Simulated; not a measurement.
# Si started on an Al site and Al started in the widest void in spinel ZnAl2O4, 57 atoms, charge +1, part 2 of 2

PAW. Earlier steps stand in the parts before.

## 3. r²SCAN single point

File in.yaml:

```yaml
crystal:
  lattice:
    - [8.090807, 0.000000, 0.000000]
    - [0.000000, 8.090807, 0.000000]
    - [0.000000, 0.000000, 8.090807]
  atoms:
    - { symbol: Zn, position: [0.918855, 0.368592, 0.368256], spin: 0.091 }
    - { symbol: Zn, position: [0.368759, 0.878985, 0.371556] }
    - { symbol: Zn, position: [0.368804, 0.371827, 0.878699] }
    - { symbol: Zn, position: [0.115953, 0.118854, 0.118595] }
    - { symbol: Zn, position: [0.879147, 0.878142, 0.877854] }
    - { symbol: Zn, position: [0.629508, 0.626281, 0.121670] }
    - { symbol: Zn, position: [0.629471, 0.121960, 0.626007] }
    - { symbol: Zn, position: [0.109892, 0.636020, 0.635755] }
    - { symbol: Al, position: [0.501784, 0.994301, 0.994032] }
    - { symbol: Al, position: [0.746428, 0.249204, 0.996634] }
    - { symbol: Al, position: [0.746403, 0.996874, 0.248959] }
    - { symbol: Al, position: [0.001040, 0.500145, 0.000865] }
    - { symbol: Al, position: [0.249019, 0.750777, 0.999202] }
    - { symbol: Al, position: [0.001030, 0.001149, 0.499860] }
    - { symbol: Al, position: [0.257037, 0.239199, 0.499221] }
    - { symbol: Al, position: [0.257060, 0.499496, 0.238861] }
    - { symbol: Al, position: [0.471462, 0.222870, 0.222623], spin: 0.091 }
    - { symbol: Al, position: [0.759157, 0.752994, 0.503957] }
    - { symbol: Al, position: [0.249026, 0.999496, 0.750497] }
    - { symbol: Al, position: [0.759150, 0.504205, 0.752747] }
    - { symbol: Al, position: [0.002478, 0.751644, 0.249875] }
    - { symbol: Al, position: [0.002467, 0.250158, 0.751373] }
    - { symbol: Al, position: [0.505775, 0.763906, 0.763629] }
    - { symbol: Al, position: [0.634668, 0.400156, 0.399643], spin: 0.091 }
    - { symbol: O, position: [0.508776, 0.998795, 0.224162] }
    - { symbol: O, position: [0.716781, 0.230730, 0.230523], spin: 0.091 }
    - { symbol: O, position: [0.508800, 0.224417, 0.998538] }
    - { symbol: O, position: [0.736977, 0.013030, 0.012777] }
    - { symbol: O, position: [0.025683, 0.519231, 0.231572] }
    - { symbol: O, position: [0.241725, 0.733659, 0.234376] }
    - { symbol: O, position: [0.014152, 0.737449, 0.015292] }
    - { symbol: O, position: [0.235269, 0.515666, 0.008362] }
    - { symbol: O, position: [0.014158, 0.015580, 0.737165] }
    - { symbol: O, position: [0.241710, 0.234671, 0.733368] }
    - { symbol: O, position: [0.025604, 0.231873, 0.518931] }
    - { symbol: O, position: [0.235267, 0.008698, 0.515379] }
    - { symbol: O, position: [0.249957, 0.262905, 0.262650] }
    - { symbol: O, position: [0.484889, 0.459503, 0.223422], spin: 0.091 }
    - { symbol: O, position: [0.484945, 0.223873, 0.459272], spin: 0.091 }
    - { symbol: O, position: [0.256977, 0.493473, 0.493198], spin: 0.091 }
    - { symbol: O, position: [0.503779, 0.528665, 0.748484], spin: 0.091 }
    - { symbol: O, position: [0.736016, 0.740615, 0.740355] }
    - { symbol: O, position: [0.503768, 0.748858, 0.528426], spin: 0.091 }
    - { symbol: O, position: [0.784430, 0.527389, 0.527181], spin: 0.091 }
    - { symbol: O, position: [0.762820, 0.761373, 0.267756] }
    - { symbol: O, position: [0.982972, 0.986258, 0.263179] }
    - { symbol: O, position: [0.992712, 0.771176, 0.484262] }
    - { symbol: O, position: [0.764538, 0.983933, 0.485675] }
    - { symbol: O, position: [0.762817, 0.268003, 0.761094] }
    - { symbol: O, position: [0.992715, 0.484524, 0.770909] }
    - { symbol: O, position: [0.982979, 0.263449, 0.985999] }
    - { symbol: O, position: [0.764544, 0.485923, 0.983653] }
    - { symbol: O, position: [0.264775, 0.765739, 0.765452] }
    - { symbol: O, position: [0.486471, 0.989032, 0.763950] }
    - { symbol: O, position: [0.486478, 0.764211, 0.988745] }
    - { symbol: O, position: [0.262778, 0.985413, 0.985136] }
    - { symbol: Si, position: [0.453646, 0.543687, 0.543320], spin: 0.091 }
  symmetry: { detect: false }
kpoints:
  mp_grid: { grid: [1, 1, 1], shift: [0.25, 0.25, 0.25] }
hamiltonian:
  xc: r2scan
total_charge: 1
magnetization:
  spin_polarized: true
scf:
  occupations: { method: fermi_dirac, width: 0.01 }
output:
  forces: true
  eigenvalues: true
  populations: true
  charged_corrections: { epsilon: 8.5 }
  eigenstates: { kpoints: [[0.25, 0.25, 0.25]], e_range: [-6.0, 6.0], localisation: true }
  write_density: true
  write_potential: true
  elf: true
  volumetric_format: npy
```

On the command line:

```
> dft run in.yaml --threads 8 --pin off --max-ram 13300MiB --runs-dir r --events-out ev --progress --plain
```

Standard output:

```text
Pseudopotentials: kind: paw
Functional definition: r2SCAN
  parameter k0 = 0.174
  parameter k1 = 0.065
  parameter a1 = 4.9479
  exchange = r2scan_x(k0 = k0, k1 = k1, a1 = a1)
  correlation = r2scan_c
Crystal: 57 atoms, lattice volume = 529.634 Å³
Basis set: ecut = 500 eV, 13397 PW (Γ), exchange–correlation on 240×240×240 points (64 copies of the dense FFT grid, shifted against one another)
Bands: 228, of which v1, the nominal top of the filled ones, is band 170 counted from 1 (169 counted from 0)
Symmetry: 1 space group operations
k-points: 1
Non-local potential: Zn, projectors of the file, l = 0: 2, l = 1: 2, l = 2: 3, l = 3: 1
Non-local potential: Al, projectors of the file, l = 0: 2, l = 1: 2, l = 2: 1
Non-local potential: O, projectors of the file, l = 0: 2, l = 1: 2, l = 2: 1
Non-local potential: Si, projectors of the file, l = 0: 2, l = 1: 2, l = 2: 2
PAW form: soft (Blöchl's): semilocal exchange-correlation on the pseudo side does not see the compensation charge
PAW frozen core: Zn, regenerated for the run's functional (the file was generated under x = pbe(κ = 0.804, μ = 0.2195149727645171), c = pbe(β = 0.06672455060314922))
PAW frozen core: Al, regenerated for the run's functional (the file was generated under x = pbe(κ = 0.804, μ = 0.2195149727645171), c = pbe(β = 0.06672455060314922))
PAW frozen core: O, regenerated for the run's functional (the file was generated under x = pbe(κ = 0.804, μ = 0.2195149727645171), c = pbe(β = 0.06672455060314922))
PAW frozen core: Si, regenerated for the run's functional (the file was generated under x = pbe(κ = 0.804, μ = 0.2195149727645171), c = pbe(β = 0.06672455060314922))
PAW one-centre angular grid: Zn, 590 points (default); XC on 261 of its mesh's 2673 points in the sphere
PAW one-centre angular grid: Al, 302 points (default); XC on 160 Gauss nodes
PAW one-centre angular grid: O, 302 points (default); XC on 160 Gauss nodes
PAW one-centre angular grid: Si, 302 points (default); XC on 160 Gauss nodes
Initial density: superposition of atomic densities (chi_scale 0.1, normalization cell, long waves kept (reshape's long-wave potential 0.29 eV rms))
Starting moments: Σ|m| = 1.001 μB on 11 of 57 sites
Initial wavefunctions: pseudopotential atomic-orbital guess
Functional: x = r2scan, c = r2scan; τ floored in thin density (d = 2e-4 eV/Å³)
SCF iter   1: F=—  HF=-54183.945276 eV  |F-HF|=—  |Δ(HF+E_count)|=         —  Δρ=6.92e-2 (↑6.82e-2 ↓6.92e-2)  dr2=7.65e1  dr2_τ=1.71e0  dr2_m=1.41e-1  M=0.988 μB ∫|m|=1.041 μB  β_m=0.30  ethr=3.10e-3  ⟨swp⟩=5.0  Hψ=1698  notcnv=0  defer=96
preconditioner: auto → Resta (q_TF=auto, 2.533 Å⁻¹)  ε∞=3.6  [insulator: Δε(μ)=0.103 eV  Ē_g=18.496 eV  σ=0.010 eV  W_gap=0.99  n_scr=146 (ndim 8)  ℏωp=29.7 eV  f_vac=0.000  D(μ)=1.17/eV (n_scr^D=0)  ε∞_Penn≈3.6]
spin=Collinear: Resta preconditioning applied to the charge; magnetization (m = ρ↑ − ρ↓) channel mixes plain (no charge-response kernel on spin).
SCF iter   2: F=—  HF=-54169.599044 eV  |F-HF|=—  |Δ(HF+E_count)|=    1.43e1  Δρ=3.90e-2 (↑3.84e-2 ↓3.90e-2)  dr2=2.63e1  dr2_τ=1.52e-1  dr2_m=8.39e-2  M=1.000 μB ∫|m|=1.054 μB  β_m=0.30  ethr=3.10e-3  ⟨swp⟩=2.0  Hψ=865  notcnv=0  defer=102  κ⁻¹=1.0e0(r=1)
SCF iter   3: F=—  HF=-54166.156666 eV  |F-HF|=—  |Δ(HF+E_count)|=    3.44e0  Δρ=1.50e-2 (↑1.48e-2 ↓1.50e-2)  dr2=2.57e0  dr2_τ=1.06e-1  dr2_m=4.31e-2  M=1.000 μB ∫|m|=1.058 μB  β_m=0.30  ethr=3.10e-3  ⟨swp⟩=3.0  Hψ=717  notcnv=0  defer=102  κ⁻¹=8.2e-3(r=2)
SCF iter   4: F=—  HF=-54166.112808 eV  |F-HF|=—  |Δ(HF+E_count)|=   4.39e-2  Δρ=3.91e-3 (↑3.58e-3 ↓3.91e-3)  dr2=1.37e-1  dr2_τ=4.76e-3  dr2_m=2.26e-2  M=1.000 μB ∫|m|=1.064 μB  β_m=0.30  ethr=7.59e-4  ⟨swp⟩=2.0  Hψ=816  notcnv=0  defer=102  κ⁻¹=7.6e-4(r=3)
SCF iter   5: F=—  HF=-54166.123840 eV  |F-HF|=—  |Δ(HF+E_count)|=   1.10e-2  Δρ=3.45e-3 (↑3.45e-3 ↓3.08e-3)  dr2=7.16e-2  dr2_τ=9.53e-4  dr2_m=1.30e-2  M=1.000 μB ∫|m|=1.072 μB  β_m=0.30  ethr=4.05e-5  ⟨swp⟩=3.0  Hψ=655  notcnv=0  defer=102  κ⁻¹=3.2e-4(r=4)
SCF iter   6: F=—  HF=-54166.127576 eV  |F-HF|=—  |Δ(HF+E_count)|=   3.74e-3  Δρ=3.60e-3 (↑3.60e-3 ↓3.17e-3)  dr2=1.02e-1  dr2_τ=5.11e-4  dr2_m=7.88e-3  M=1.000 μB ∫|m|=1.080 μB  β_m=0.30  ethr=2.11e-5  ⟨swp⟩=2.5  Hψ=728  notcnv=0  defer=102  κ⁻¹=2.9e-5(r=5)
SCF iter   7: F=—  HF=-54166.115453 eV  |F-HF|=—  |Δ(HF+E_count)|=   1.21e-2  Δρ=1.54e-3 (↑1.54e-3 ↓1.29e-3)  dr2=1.27e-2  dr2_τ=1.56e-4  dr2_m=4.85e-3  M=1.000 μB ∫|m|=1.086 μB  β_m=1.20  ethr=2.11e-5  ⟨swp⟩=3.0  Hψ=596  notcnv=0  defer=102
Mixer restart at iter 7: flushing history
spin-set hold released at iteration 7 (site moments contracting): the magnetisation degrees of freedom join the quasi-Newton model from the next iteration; the mixer history was flushed
SCF iter   8: F=—  HF=-54166.124172 eV  |F-HF|=—  |Δ(HF+E_count)|=   8.72e-3  Δρ=5.71e-4 (↑5.71e-4 ↓5.23e-4)  dr2=4.00e-3  dr2_τ=3.14e-5  dr2_m=6.39e-5  M=1.000 μB ∫|m|=1.106 μB  β_m=1.20  ethr=3.74e-6  ⟨swp⟩=3.0  Hψ=722  notcnv=0  defer=102  κ⁻¹=1.0e0(r=1)
SCF iter   9: F=—  HF=-54166.124131 eV  |F-HF|=—  |Δ(HF+E_count)|=   4.10e-5  Δρ=2.78e-4 (↑2.66e-4 ↓2.78e-4)  dr2=1.06e-3  dr2_τ=8.70e-6  dr2_m=1.00e-5  M=1.000 μB ∫|m|=1.107 μB  β_m=1.20  ethr=1.18e-6  ⟨swp⟩=2.5  Hψ=600  notcnv=0  defer=102  κ⁻¹=9.3e-2(r=2)
SCF iter  10: F=—  HF=-54166.124439 eV  |F-HF|=—  |Δ(HF+E_count)|=   3.08e-4  Δρ=1.02e-4 (↑1.01e-4 ↓1.02e-4)  dr2=1.09e-4  dr2_τ=1.98e-6  dr2_m=3.71e-6  M=1.000 μB ∫|m|=1.107 μB  β_m=1.20  ethr=3.11e-7  ⟨swp⟩=2.0  Hψ=630  notcnv=0  defer=102  κ⁻¹=1.2e-2(r=3)
SCF iter  11: F=—  HF=-54166.124598 eV  |F-HF|=—  |Δ(HF+E_count)|=   1.59e-4  Δρ=6.03e-5 (↑6.03e-5 ↓5.89e-5)  dr2=3.37e-5  dr2_τ=5.63e-7  dr2_m=2.89e-7  M=1.000 μB ∫|m|=1.108 μB  β_m=1.20  ethr=3.22e-8  ⟨swp⟩=2.0  Hψ=693  notcnv=0  defer=102  κ⁻¹=2.3e-3(r=4)
SCF iter  12: F=—  HF=-54166.124461 eV  |F-HF|=—  |Δ(HF+E_count)|=   1.37e-4  Δρ=3.37e-5 (↑3.22e-5 ↓3.37e-5)  dr2=1.21e-5  dr2_τ=1.02e-7  dr2_m=1.41e-7  M=1.000 μB ∫|m|=1.108 μB  β_m=1.20  ethr=9.93e-9  ⟨swp⟩=2.0  Hψ=692  notcnv=0  defer=102  κ⁻¹=3.7e-4(r=5)
SCF iter  13: F=—  HF=-54166.124474 eV  |F-HF|=—  |Δ(HF+E_count)|=   1.30e-5  Δρ=1.81e-5 (↑1.81e-5 ↓1.67e-5)  dr2=4.53e-6  dr2_τ=2.87e-8  dr2_m=3.85e-8  M=1.000 μB ∫|m|=1.108 μB  β_m=1.20  ethr=3.57e-9  ⟨swp⟩=2.0  Hψ=558  notcnv=0  defer=102  κ⁻¹=1.3e-4(r=6)
SCF iter  14: F=—  HF=-54166.124474 eV  |F-HF|=—  |Δ(HF+E_count)|=   4.85e-7  Δρ=5.10e-6 (↑5.10e-6 ↓4.58e-6)  dr2=2.39e-7  dr2_τ=1.74e-9  dr2_m=4.37e-9  M=1.000 μB ∫|m|=1.108 μB  β_m=1.20  ethr=1.34e-9  ⟨swp⟩=2.0  Hψ=632  notcnv=0  defer=102  κ⁻¹=9.9e-6(r=7)
SCF iter  15: F=—  HF=-54166.124475 eV  |F-HF|=—  |Δ(HF+E_count)|=   3.66e-7  Δρ=3.55e-6 (↑3.30e-6 ↓3.55e-6)  dr2=1.06e-7  dr2_τ=7.95e-10  dr2_m=7.79e-10  M=1.000 μB ∫|m|=1.108 μB  β_m=1.20  ethr=2.95e-11  ⟨swp⟩=18.5  Hψ=3885  notcnv=0  κ⁻¹=3.8e-6(r=8)
SCF iter  16: F=-54166.124475 eV  HF=-54166.124475 eV  |F-HF|=4.41e-8  |Δ(HF+E_count)|=   3.93e-7  Δρ=1.52e-6 (↑1.52e-6 ↓1.39e-6)  dr2=2.10e-8  dr2_τ=1.80e-10  dr2_m=3.77e-10  M=1.000 μB ∫|m|=1.108 μB  ethr=2.95e-11  ⟨swp⟩=8.0  Hψ=2503  notcnv=0
SCF 1 converged in 16 iterations: F = -54166.124475 eV  dr2 = 2.10e-8
this state was not tested for a lower state beside it, because the mixer in use, unlike msr1, does not test its closes by its own steps (another_mixer; see scf.mixing.algorithm and scf.lower_state_search)
NSCF: frozen V_eff on 1 k-points
SCF converged after 16 iterations
Magnetization: 1.0000 μB (170.0000 up, 169.0000 down)
Absolute magnetization: 1.1166 μB (∫|ρ↑−ρ↓|, with the PAW one-centre terms)
Spin contamination: 0.0047 ħ² per cell (⟨S²⟩ above its minimum at these occupations)
Per-site moments (μB) at R_I (Å): [(0.03483612364347392, 0.7667939017928962), (0.0003097375866871469, 0.7850523336414307), (0.00030882444398930986, 0.7850744385014143), (0.0002058141863430887, 0.7909858181083164), (0.0004131656500140052, 0.7940856507583749), (0.002645487250694766, 0.7966937834445292), (0.002586605208611826, 0.7967205965240761), (8.670496314476105e-5, 0.7823338092416044), (-4.88135 [...]
Free energy (F): -54166.124475 eV
Harris-Foulkes:  -54166.124475 eV  (|F-HF|=4.41e-8)
Internal energy: -54166.124475 eV  (E = F + TS)
E sigma→0 (E₀):  -54166.124475 eV
Fermi energy:    12.543872 eV
--- Per-component energies (eV) ---
  E_band       = 473.937091
  E_kinetic    = 7282.599694
  E_local      = -24789.845752  (includes V_loc(G=0)·N_el)
  E_nonlocal   = 6667.805217
  E_hartree    = 10037.096040
  E_xc         = -4030.280451
  E_vxc        = -4431.801778  (∫ρ·V_xc dr)
  E_paw        = -28058.829287  (= ΣΔE_a)
  E_vpaw       = -4596.672777  (= ΣTr[D̂ρ^β])
  E_aug_tail   = 0.032583  (compensation charges beyond the density's cutoff)
  E_vtau       = 267.624453  (kinetic-family band-sum trace: ∫τ·v_τ [+ j·A + Jᵃ·Aᵃ] dr)
  E_ewald      = -21271.181299
  E_core_change = -3.521221  (= ΣΔE_core)
  E_smearing   = -0.000000  (= −TS)
  E_closure    = -0.000000  (closes the sum)
  E_deformation_potential = 17.545501  (in the stress; not in F)
  Σ components = -54166.124475   (vs F -54166.124475, Δ=0.00e0)
--- Forces (eV/Å), atoms counted from 1 ---
  atom   1  Zn    -0.16173268     0.03464688     0.03382286
  atom   2  Zn     0.02434679     0.01071769     0.01033166
[... 14 atoms left out ...]
  atom  17  Al     0.14041724     0.03987850     0.03965716
[... 6 atoms left out ...]
  atom  24  Al     0.00571283    -0.00164947    -0.00359832
[... 1 atom left out ...]
  atom  26  O     -0.16309973    -0.31565060    -0.31532899
[... 11 atoms left out ...]
  atom  38  O     -0.06631077    -0.07927049     0.01135916
  atom  39  O     -0.06534490     0.01043304    -0.07922843
  atom  40  O      0.32915766     0.03257647     0.03164345
  atom  41  O     -0.03895843     0.11020093    -0.25852828
[... 1 atom left out ...]
  atom  43  O     -0.03911227    -0.25869628     0.10982225
  atom  44  O     -0.09167511     0.31545863     0.31782841
[... 9 atoms left out ...]
  atom  54  O     -0.06715129    -0.15191347     0.12020977
  atom  55  O     -0.06714713     0.12046954    -0.15165859
[... 1 atom left out ...]
  atom  57  Si    -0.04763524     0.16194692     0.16298180
  max |Σ_I F_I| component: 9.60e-4 eV/Å
--- Charged-cell corrections in eV (Makov–Payne, q = +1.000 e, ε = 8.500) ---
  F (periodic)     = -54166.124475  (uncorrected; the corrections below are reported, never added to it)
  E_corr1          = +0.297041  (monopole, q²α_M/2εL)
  F Makov-Payne    = -54165.827435  (F + E_corr1; no measured alignment; for a localised charge, not one spread in a band: unchecked)
--- Band table (eV) ---
  k-point 0 ↑: bands = [... 157 lower levels ..., "6.8206", "6.8735", "6.9680", "6.9816", "6.9962", "7.0089", "7.0881", "7.1534", "7.2103", "7.3551", "7.3997", "10.0311", "12.0271", "13.4374", "13.6564", "14.4351", "14.7648", "14.8209", "15.0029", "15.3612", "15.7204", "15.7488", "15.8641", "16.0541", ... 47 higher levels ...]
[... 1 line left out ...]
--- Löwdin populations: 57 sites ---
  site symbol       q [e]    m [muB]
     0     Zn     10.5443     0.1243
     1     Zn     10.4431     0.0012
[... 14 atoms left out ...]
    16     Al      1.7154     0.0012
[... 6 atoms left out ...]
    23     Al      2.3578     0.3664
[... 13 atoms left out ...]
    37      O      6.9198     0.0080
    38      O      6.9198     0.0078
    39      O      6.8450     0.0024
    40      O      6.8604     0.0005
[... 1 atom left out ...]
    42      O      6.8604     0.0005
    43      O      6.9123     0.1032
[... 12 atoms left out ...]
    56     Si      2.8623     0.0097
  spilling = 0.008392 (of n_electrons = 339.000000)
```

It took 39 s on 8 threads of Intel Xeon Platinum 8259CL at 2.50GHz, shared host; peak memory 2.7 GiB.

Spacing of the frontier levels at the single k point (¼, ¼, ¼): 1.03 eV (12.027 to 13.061 eV).

The states next to the gap (eigenstates.tsv), from the top filled level:

```
level (eV)  spin  filling  atoms sharing it  main element  its share  largest atom
      0.00    up     1.00               8.1             O       0.48    Zn1 (0.22)
      1.03  down     0.00              26.1             O       0.53    Zn1 (0.12)
      1.41    up     0.00              43.2             O       0.56             –
      1.63    up     0.00              15.4             O       0.51   Al24 (0.17)
```

On these atoms r²SCAN leaves forces up to 0.48 eV/Å (on O26), as they were relaxed at another level of theory (and may have been on other k points).

Largest Löwdin moments: Al24 +0.37, O26 +0.13, Zn1 +0.12, O44 +0.10, O29 +0.03, O35 +0.03.

Density in a lattice plane of the grid's cell (edges 8.09 and 8.09 Å, at 0.471 of the third edge), which holds Al and O and Si.

Values in e/Å³, 12 rows by 12 columns:
```
0.22 0.19 0.61 1.04 0.49 0.34 0.10 0.07 0.35 2.14 0.84 0.23
2.29 0.41 0.07 0.11 0.34 0.41 0.89 0.58 0.18 0.19 0.21 0.83
6.63 0.85 0.06 0.04 0.08 0.45 4.90 2.93 0.30 0.06 0.19 2.13
0.72 0.25 0.08 0.04 0.04 0.21 1.27 0.94 0.27 0.30 0.18 0.35
0.06 0.10 0.25 0.29 0.11 0.23 0.28 0.24 0.93 2.92 0.59 0.07
0.04 0.16 2.10 4.18 0.42 0.39 0.50 0.28 1.26 4.91 0.91 0.10
0.09 0.15 2.10 3.96 0.43 0.23 0.40 0.23 0.21 0.46 0.41 0.34
0.47 0.21 0.30 0.42 0.21 0.42 0.42 0.11 0.04 0.08 0.34 0.49
4.69 1.08 0.10 0.06 0.42 3.92 4.18 0.29 0.04 0.04 0.11 1.03
2.53 0.71 0.14 0.10 0.30 2.12 2.14 0.25 0.08 0.06 0.07 0.61
0.28 0.24 0.70 1.08 0.21 0.16 0.16 0.10 0.24 0.84 0.41 0.19
0.05 0.28 2.51 4.70 0.47 0.09 0.04 0.06 0.71 6.61 2.30 0.22
```
Columns run along the first of these edges and rows up along the second, over one cell in 12 and 12 even steps from the bottom left corner. Atoms in the plane (fractional): Al at (0.22, 0.22), O at (0.46, 0.22), O at (0.22, 0.46), O at (0.99, 0.76), O at (0.76, 0.99), Si at (0.54, 0.54).

ELF in the same plane.

Ten even steps from ' ' (0.00) to '@' (0.92):
```
    ::##@@%%%%##::....        ::##%%####%%**..  
++--..::**##**--............    ==%%@@%%**::..==
@@%%==    ............::**##++::..--==--..::**%%
**%%##::      ......::##%%%%%%##--        **%%##
==%%%%--          ..++%%##**%%%%++      ..##%%**
%%%%**::          ..++%%%%%%%%**::        ++%%%%
**==::              ::++%%%%##--::==**++::..--**
..      ..----..  ..------::..--**%%%%%%**..    
    ..--##%%%%**::::####====..**@@##**%%%%==    
    --##%%##%%%%==::%%@@%%++::**%%%%##%%%%--    
    --%%%%==++%%++..**@@@@%%++--**%%%%##--......
    ..**@@%%%%%%==..::==****==....----..........
--::....**%%##++....::--::....        ........::
%%%%++::..::....::**%%%%%%**::        ......--##
##%%%%**        **%%##++%%%%++..        ..--##%%
##%%%%**        ##%%%%++##%%==..          ==%%%%
@@%%**::..::::..::##%%%%%%**::      ..    ..**%%
##==::::**%%%%++....==**++::    ..++****--..::++
    ::**%%%%%%%%==            ..**%%%%%%%%**..  
    ==%%%%**##%%++..          --%%%%==++@@%%::  
```
Columns run along the first of these edges and rows up along the second, over one cell in 24 and 20 even steps from the bottom left corner. Atoms in the plane (fractional): Al at (0.22, 0.22), O at (0.46, 0.22), O at (0.22, 0.46), O at (0.99, 0.76), O at (0.76, 0.99), Si at (0.54, 0.54).

Both are smooth fields of the valence electrons: close to the nuclei they are not physical.

Spin density (up less down) in a lattice plane of the grid's cell (edges 8.09 and 8.09 Å, at 0.471 of the third edge), which holds Al and O and Si.

Ten even steps from '0' (0.00 e/Å³) to '9' (0.01 e/Å³):
```
000002200000000000000000
000000000000000000000000
000000000000000000000000
000000000000000000000000
000000000000000000000000
000000000000000000000000
000000000000000000000000
000000000012100000000000
000000000146310000000000
000012100259842000000000
000016300147963100000000
000000000013331000000000
000000000000100000000000
000000000000000000000000
010000000003100000000012
100000000005200000000012
000000000001000000000000
000000000000000000000000
000001100000000000000000
000001000000000000000000
```
Columns run along the first of these edges and rows up along the second, over one cell in 24 and 20 even steps from the bottom left corner. Atoms in the plane (fractional): Al at (0.22, 0.22), O at (0.46, 0.22), O at (0.22, 0.46), O at (0.99, 0.76), O at (0.76, 0.99), Si at (0.54, 0.54).

Maxima of ELF outside the ion cores: 1.00 on the Si–Al line, 1.1 Å from Si; 0.90 on the Al–Zn line, 0.9 Å from Al; 0.87 on the O–Al line, 0.7 Å from O.

## 4. Summary of results

What follows sums up all 2 parts.

```
             level                  time  top filled to lowest empty (eV)  moment (μB)
PBEsol, relaxation  87 s (8 CPU threads)                             0.52         1.00
            r²SCAN  39 s (8 CPU threads)                             1.03         1.00
```

| quantity | value |
| --- | --- |
| relaxation | 10 recorded steps, 12.96 eV gained |
| largest shift | 0.63 Å (Si57) |
| largest local moment | +0.37 μB on Al |

The relaxation lowers the energy by 12.96 eV; the largest shift is 0.63 Å (Si57).
